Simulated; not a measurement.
Method: DFT PBE, scalar-relativistic, plane waves, PAW. All cells share a 420 eV cutoff and Γ-centred k meshes spaced about 0.3 Å⁻¹ or finer (0.25 for metals, 2π included). No spin polarisation.

Temperature and zero-point effects are left out.

Compare these two cells of Zr7B, each relaxed at this level.

1.

```xyz
8
Lattice="4.4415 2.5643 2.6133 -4.4415 2.5643 2.6133 0.0000 -5.1286 2.6133" Properties=species:S:1:pos:R:3 pbc="T T T"
Zr   -1.6843    0.9724    2.6806
Zr    0.0000   -1.9449    2.6806
Zr    1.6843    0.9724    2.6806
Zr    1.6843   -0.9724    5.1594
Zr   -1.6843   -0.9724    5.1594
Zr    0.0000    1.9449    5.1594
Zr    0.0000    0.0000    0.0000
B     0.0000    0.0000    3.9200
```

2.

```xyz
8
Lattice="3.3305 0.0000 0.0000 -1.6653 2.8843 0.0000 0.0000 0.0000 18.0828" Properties=species:S:1:pos:R:3 pbc="T T T"
Zr    0.0000    1.9229   16.6799
Zr    0.0000    1.9229    1.4029
Zr    0.0000    0.0000    4.0216
Zr    0.0000    1.9229    6.4968
Zr    0.0000    1.9229   11.5860
Zr    0.0000    0.0000    9.0414
Zr    0.0000    0.0000   14.0612
B     0.0000    0.0000    0.0000
```

Task: Which would you expect to be lower, and how large is the difference?

Result: Cell 2 is lower, by 12 meV/atom. Cell 1 has space group R-3m (No. 166), 22.3 Å³/atom and no gap on its mesh; cell 2 has space group P-6m2 (No. 187), 21.7 Å³/atom and no gap. Even the lower one lies +0.04 eV/atom against the reference forms of the elements (uncorrected), so neither is stable at this level. In cell 1, Zr on a site of symmetry m has 1 B at 2.31 Å, 9 Zr at 3.01–3.37 Å and 4 Zr at 3.82 Å; Zr on a site of symmetry -3m has 12 Zr at 3.18–3.31 Å and 2 B at 3.92 Å; B is surrounded by 6 Zr at 2.31 Å and 2 Zr at 3.92 Å. In cell 2, Zr on a site of symmetry 3m is surrounded by 3 B at 2.38 Å, 1 Zr at 2.81 Å and 9 Zr at 3.25–3.33 Å; Zr on a second site of symmetry 3m has 12 Zr at 3.13–3.33 Å; B has 6 Zr at 2.38 Å; 2 more sites not described. Both come from trial cells of a structure search, whose lowest cell (P-3m1, 21.7 Å³/atom) lies 103 meV/atom below the lower of the two.

For metals, differences of a few meV/atom aren't resolved. Trial moments fell under 0.15 μB along the way in R-3m and P-6m2; another start might hold them. Cells relaxed within their symmetry can be saddle points. Some structure types and database cells were kept out of the candidates from the start, so a known form may be missing.

Wall-clock times with 8 atoms in the input, where recorded: PBE single point (2 runs), 26 to 27 s each; PBE cell relaxation (3 runs), 95 s to 3.1 min each. They ran on one thread of Intel Xeon at 2.7 GHz. Launch command: `dft run input.yaml --threads 1 --pin off --max-ram 2560MiB --backend cpu --events-out ev --progress --plain --runs-dir out`. Each time covers all that its run computed. The hosts were shared with other jobs. The program was a development build.
